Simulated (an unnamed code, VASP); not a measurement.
# Ru (free-standing triangular Ru monolayer, spacing 2.603 A): VASP beside the unnamed code, part 2 of 2

Aim: how closely do two programs agree when they are given the same cell, functional and k mesh? The cell is taken from a series of runs on this material, whose earlier steps may have relaxed, scaled, displaced or heated it; both programs get it as it stands.

VASP 6.6.1 and the unnamed code.

So far: Starting point; the unnamed code: single point, PBE, pair 1; VASP: single point, PBE, pair 1; Differences; the unnamed code: single point, PBE, pair 2.

### Step 6. VASP: single point, PBE, pair 2

Level of this step: PBE, spin-polarised from a ferromagnetic start; plane waves and PAW (Ru_pv) (VASP).

The same cell, functional, mesh and smearing now go to VASP, with its own data sets.

The input, INCAR:

```
SYSTEM = Ru
PREC = Accurate
ENCUT = 500
EDIFF = 1E-06
NELM = 200
ISMEAR = -1
SIGMA = 0.05
LREAL = .FALSE.
ALGO = Normal
GGA = PE
NBANDS = 14
ISPIN = 2
MAGMOM = 1.43
LASPH = .TRUE.
LMAXMIX = 4
LORBIT = 11
LWAVE = .FALSE.
LCHARG = .FALSE.
ISIF = 2
GGA_COMPAT = .FALSE.
KPAR = 2
```

The input, POSCAR:

```
Ru
1.0
    2.6925641400      0.0000000000      0.0000000000
   -1.3462820700      2.3318288100      0.0000000000
    0.0000000000      0.0000000000     14.0000000000
Ru
1
Direct
    0.0000000000      0.0000000000      0.5000000000
```

The input, KPOINTS:

```
Automatic mesh
0
Gamma
26 26 1
0 0 0
```

The projector-augmented-wave data sets are Ru_pv (PBE family, release 64).

Launch:

```console
> mpirun -np 2 vasp_std
```

Numbers of over 12 decimals in the logs are rounded to 6 here.

Log:

```text
[... set-up lines as in an earlier step ...]
 entering main loop
       N       E                     dE             d eps       ncg     rms          rms(c)
DAV:   1     0.642732450308E+02    0.64273E+02   -0.78660E+03  5064   0.750E+02
DAV:   2    -0.596572653719E+01   -0.70239E+02   -0.65528E+02  4574   0.199E+02
DAV:   3    -0.706876978636E+01   -0.11030E+01   -0.10835E+01  4682   0.258E+01
DAV:   4    -0.708787117460E+01   -0.19101E-01   -0.19096E-01  5702   0.288E+00
[...]
DAV:  20    -0.684497769730E+01   -0.25035E-04   -0.69866E-07  3444   0.321E-03    0.942E-04
DAV:  21    -0.684497871950E+01   -0.10222E-05   -0.89326E-08  2974   0.165E-03    0.631E-04
DAV:  22    -0.684497823972E+01    0.47978E-06   -0.39249E-08  3218   0.127E-03
   1 F= -.68449782E+01 E0= -.68370778E+01  d E =-.158008E-01  mag=     1.6802
```

OUTCAR, selected parts (step 6):

```text
  Total       -2.8362427     -2.8362423     -0.0083817      0.0000000     -0.0000000      0.0000000
  in kB      -51.6967464    -51.6967404     -0.1527741      0.0000000     -0.0000000      0.0000000
  external PRESSURE =     -34.5154203 kB  Pullay stress =       0.0000000 kB

 POSITION                                       TOTAL-FORCE (eV/Angst)
 -----------------------------------------------------------------------------------
      0.00000      0.00000      7.00000        -0.000000      0.000000      0.000000
 -----------------------------------------------------------------------------------
    total drift:                               -0.000000      0.000000      0.000000

  FREE ENERGIE OF THE ION-ELECTRON SYSTEM (eV)
  ---------------------------------------------------
  free  energy   TOTEN  =        -6.8449782397 eV

  energy  without entropy=       -6.8291774437  energy(sigma->0) =       -6.83707784

 magnetization (x)
# of ion       s       p       d       tot
------------------------------------------
    1        0.044   0.011   1.436   1.491

[... 1 part as in an earlier step ...]

[... 2 further parts left out ...]
[key lines of the parts left out:]
E-fermi :  -2.4779
```

### Step 7. Comparison

What differs besides the data sets and the points named for the pairs above, as far as they apply: the data sets hold 16 valence electrons in the unnamed code (on its PAW soft_1 files) and 14 in VASP. Total energies have different zeros and are not compared.

The two programs side by side:

```
          quantity  unnamed  VASP  difference
    pressure (GPa)   -3.45  -3.45        0.00
 total moment (μB)    1.68   1.68        0.00
moment on Ru1 (μB)    1.43   1.49       -0.07
```

Where the cell holds vacuum, a pressure given here is an average over it and none of the material.

### Step 8. The unnamed code: single point, PBE, pair 3

With cell and atoms fixed, the geometry can't cause a difference; cores, projectors, grids and the points listed under the comparison can.

The cell is taken from a series of runs on this material, whose earlier steps may have relaxed, scaled, displaced or heated it; both programs get it as it stands.

The input, input.yaml:

```yaml
crystal:
  lattice:
    - [2.69256414, 0.0, 0.0]
    - [-1.34628207, 2.33182881, 0.0]
    - [0.0, 0.0, 14.0]
  atoms:
    - { symbol: Ru, position: [0.0, 0.0, 0.5], spin: 0.45 }
magnetization:
  spin_polarized: true
kpoints:
  mp_grid: { grid: [26, 26, 1] }
hamiltonian:
  xc: pbe
  pseudopotentials: { kind: paw, paw: { folder: soft_1 } }
scf:
  occupations: { method: fermi_dirac, width: 0.05 }
  max_iter: 120
  convergence: { dr2_threshold: 1.0e-08 }
  lower_state_search: "off"
basis:
  ecutwfc: 420.0
output:
  stress: true
```

Launch:

```console
> dft run input.yaml --threads 1 --pin off --max-ram 2560MiB --backend cpu --events-out ev --progress --plain --runs-dir out
```

Log:

```text
[...]
Crystal: 1 atoms, lattice volume = 87.900 Å³
Basis set: ecut = 420 eV, 1733 PW (Γ)
Bands: 13, of which v1, the nominal top of the filled ones, is band 8 counted from 1 (7 counted from 0)
Symmetry: 24 space group operations
[...]
k-points: 70 of 676
[...]
Internal energy: -5876.324546 eV  (E = F + TS)
E sigma→0 (E₀):  -5876.332450 eV
Entropy (-TS):   -0.015808 eV (-15.808 meV/atom)
Fermi energy:    -0.854011 eV
[...]
--- Stress (GPa, compression-positive) ---
       -5.176640       0.000000       0.000000
        0.000000      -5.176640       0.000000
        0.000000       0.000000      -0.000995
  P = ⅓ Tr σ = -3.4514 GPa (-34.514 kbar)
[key lines of the parts left out:]
SCF converged after 16 iterations
Magnetization: 1.6796 μB (8.8398 up, 7.1602 down)
Free energy (F): -5876.340354 eV
```

Wall time 10 s (1 thread of Arm Neoverse V2, shared host); peak memory 0.38 GiB.

### Step 9. VASP: single point, PBE, pair 3

The same cell, functional, mesh and smearing now go to VASP, with its own data sets.

INCAR is that of step 6.

POSCAR is that of step 6.

KPOINTS is that of step 6.

Launch:

```console
> mpirun -np 2 vasp_std
```

Log:

```text
[... set-up lines as in an earlier step ...]
 entering main loop
       N       E                     dE             d eps       ncg     rms          rms(c)
[... 22 cycles as in an earlier step ...]
   1 F= -.68449782E+01 E0= -.68370778E+01  d E =-.158008E-01  mag=     1.6802
```

OUTCAR, selected parts (step 9):

```text
[... 7 parts as in an earlier step ...]

[... 1 further part left out ...]
[key lines of the parts left out:]
E-fermi :  -2.4779
```

### Step 10. Comparison

What differs besides the data sets and the points named for the pairs above, as far as they apply: the data sets hold 16 valence electrons in the unnamed code (on its PAW soft_1 files) and 14 in VASP. Total energies have different zeros and are not compared.

Both answers:

```
          quantity  unnamed  VASP  difference
    pressure (GPa)   -3.45  -3.45        0.00
 total moment (μB)    1.68   1.68        0.00
moment on Ru1 (μB)    1.43   1.49       -0.07
```

Where the cell holds vacuum, a pressure given here is an average over it and none of the material.

### Step 11. Results

```json
{
  "difference in total moment (single point, PBE, pair 1)": "0.0010 μB",
  "difference in total moment (single point, PBE, pair 2)": "-6.0e-4 μB",
  "difference in total moment (single point, PBE, pair 3)": "-5.7e-4 μB"
}
```

In words: The difference in total moment is 0.0010 μB (single point, PBE, pair 1). The data sets hold unlike numbers of valence electrons (16 in the unnamed code and 14 in VASP), so part of the differences may come from the potentials. Pairs 2 and 3 hold one cell, so they aren't independent. 5 further pairs of this series are not shown here. How closely two codes agree says nothing of how well the functional describes the real material.

[Lines on the potential files, build, host, timing and source positions are cut from VASP's logs without a mark.]

[Logs are printed without paths, hosts, clocks, repeated set-up lines and the standing remarks that a program may print on its own settings, such as how far it seeks lower states.]

[Hosts, paths, dates, database ids (printed as entryN), source tags and the programs' standing remarks are cut or masked in the printed files.]

[VASP runs that did not converge can be left out without a line of their own.]
